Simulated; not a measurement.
**LuGe2, relaxation**

Input:

```yaml
crystal:
  lattice:
    - [4.009627, 0.0, 0.0]
    - [2.004814, -7.88433, 0.0]
    - [0.0, 0.0, -3.872596]
  atoms:
    - { symbol: Lu, position: [0.10358, 0.79284, 0.75] }
    - { symbol: Lu, position: [0.89642, 0.20716, 0.25] }
    - { symbol: Ge, position: [0.7473, 0.5054, 0.75] }
    - { symbol: Ge, position: [0.2527, 0.4946, 0.25] }
    - { symbol: Ge, position: [0.44727, 0.10546, 0.75] }
    - { symbol: Ge, position: [0.55273, 0.89454, 0.25] }
  symmetry: { tolerance: 0.0003 }
kpoints:
  mp_grid: { grid: [5, 5, 5], shift: [0, 0, 0] }
magnetization:
  noncollinear: true
  spin_orbit: true
scf:
  occupations: { method: cold, width: 0.1208 }
  lower_state_search: "off"
hamiltonian:
  pseudopotentials: { kind: paw_fr }
  xc: pbe
basis:
  ecutwfc: 420
  fft_grid_basis: typed
relax:
  max_steps: 80
  cell: { p_target: 0.0 }
  f_tol: 0.03
output:
  forces: true
  stress: true
  eigenvalues: true
  bader: true
  populations: true
  elf: true
  write_potential: true
  volumetric_format: npy
  dos:
    e_range: [-12, 8]
    de: 0.05
    projected: { site_lists: { Ge: [Ge], Lu: [Lu] } }
    method: { smearing: { sigma: 0.1, scheme: gaussian } }
checkpoint:
  read: saved_state
```

The command:

```bash
dft run input.yaml --threads 2 --pin off --max-ram 3584MiB --backend cpu --events-out ev --progress --plain --runs-dir out
```

Origin of the cell: a known structure type with other elements, at an estimated volume, so it need not be a known compound.

The saved state is a converged single point of the same cell.

Steps («new basis» is an SCF on plane waves selected anew at the same cell):

| step | ΔF (meV/atom) | max force component (eV/Å) | P (GPa) | volume (Å³) | SCF iterations | step was |
| --- | --- | --- | --- | --- | --- | --- |
| 1 | 0.0 | 0.307 | -0.43 | 122.43 | 8 | accepted |
| 2 | -4.3 | 0.113 | 1.17 | 119.17 | 9 | accepted |
| 3 | -5.8 | 0.020 | 0.10 | 120.55 | 8 | accepted |
| 4 | -5.9 | 0.018 | -0.12 | 120.92 | 7 | accepted |
| 5 | -5.9 | 0.000 | 0.00 | 120.72 | 7 | accepted |
| 6 | -5.8 | 0.000 | 0.00 | 120.72 | 7 | new basis |

Step 1, with forces in eV/Å:

```xyz
6
Lattice="4.010 0.000 0.000 2.005 -7.884 0.000 0.000 0.000 -3.873" Properties=species:S:1:pos:R:3:forces:R:3 pbc="T T T" step=1
Lu    2.005   -6.251   -2.904    0.000    0.005    0.000
Lu    4.010   -1.633   -0.968    0.000   -0.005    0.000
Ge    4.010   -3.985   -2.904    0.000    0.060    0.000
Ge    2.005   -3.900   -0.968    0.000   -0.060    0.000
Ge    2.005   -0.831   -2.904    0.000   -0.307    0.000
Ge    4.010   -7.053   -0.968    0.000    0.307    0.000
```

Step 2, with forces in eV/Å:

```xyz
6
Lattice="4.003 0.000 0.000 2.002 -7.671 0.000 0.000 0.000 -3.881" Properties=species:S:1:pos:R:3:forces:R:3 pbc="T T T" step=2
Lu    2.002   -6.092   -2.910    0.000   -0.091    0.000
Lu    4.003   -1.579   -0.970    0.000    0.091    0.000
Ge    4.003   -3.855   -2.910    0.000    0.023    0.000
Ge    2.002   -3.816   -0.970    0.000   -0.023    0.000
Ge    2.002   -0.857   -2.910    0.000   -0.113    0.000
Ge    4.003   -6.813   -0.970    0.000    0.113    0.000
```

Step 3, with forces in eV/Å:

```xyz
6
Lattice="3.996 0.000 0.000 1.998 -7.685 0.000 0.000 0.000 -3.925" Properties=species:S:1:pos:R:3:forces:R:3 pbc="T T T" step=3
Lu    1.998   -6.115   -2.944    0.000   -0.020    0.000
Lu    3.996   -1.570   -0.981    0.000    0.020    0.000
Ge    3.996   -3.848   -2.944    0.000    0.000    0.000
Ge    1.998   -3.837   -0.981    0.000    0.000    0.000
Ge    1.998   -0.871   -2.944    0.000   -0.012    0.000
Ge    3.996   -6.813   -0.981    0.000    0.012    0.000
```

Step 4, with forces in eV/Å:

```xyz
6
Lattice="4.013 0.000 0.000 2.006 -7.701 0.000 0.000 0.000 -3.913" Properties=species:S:1:pos:R:3:forces:R:3 pbc="T T T" step=4
Lu    2.006   -6.132   -2.934    0.000    0.018    0.000
Lu    4.013   -1.570   -0.978    0.000   -0.018    0.000
Ge    4.013   -3.861   -2.934    0.000    0.004    0.000
Ge    2.006   -3.840   -0.978    0.000   -0.004    0.000
Ge    2.006   -0.875   -2.934    0.000   -0.004    0.000
Ge    4.013   -6.827   -0.978    0.000    0.004    0.000
```

Step 6, with forces in eV/Å:

```xyz
6
Lattice="4.008 0.000 0.000 2.004 -7.692 0.000 0.000 0.000 -3.916" Properties=species:S:1:pos:R:3:forces:R:3 pbc="T T T" step=6
Lu    2.004   -6.123   -2.937    0.000    0.000    0.000
Lu    4.008   -1.569   -0.979    0.000    0.000    0.000
Ge    4.008   -3.855   -2.937    0.000    0.000    0.000
Ge    2.004   -3.837   -0.979    0.000    0.000    0.000
Ge    2.004   -0.874   -2.937    0.000    0.000    0.000
Ge    4.008   -6.818   -0.979    0.000    0.000    0.000
```

- Free energy lowered by: 5.8 meV/atom
- Volume change: -1.40 %
- Final pressure: 0.00 GPa
- Relaxation steps listed: 6
- Formation energy (elements under the same functional, gases as molecules, uncorrected): -0.564 eV/atom

Caveats: the k mesh is coarse if the cell is a metal; the relaxation held the start's symmetry, so the end may be a saddle point.

The run took 8.9 min on 2 threads of Arm Neoverse V2, on a shared host, peak memory 1.3 GiB, from a saved density.
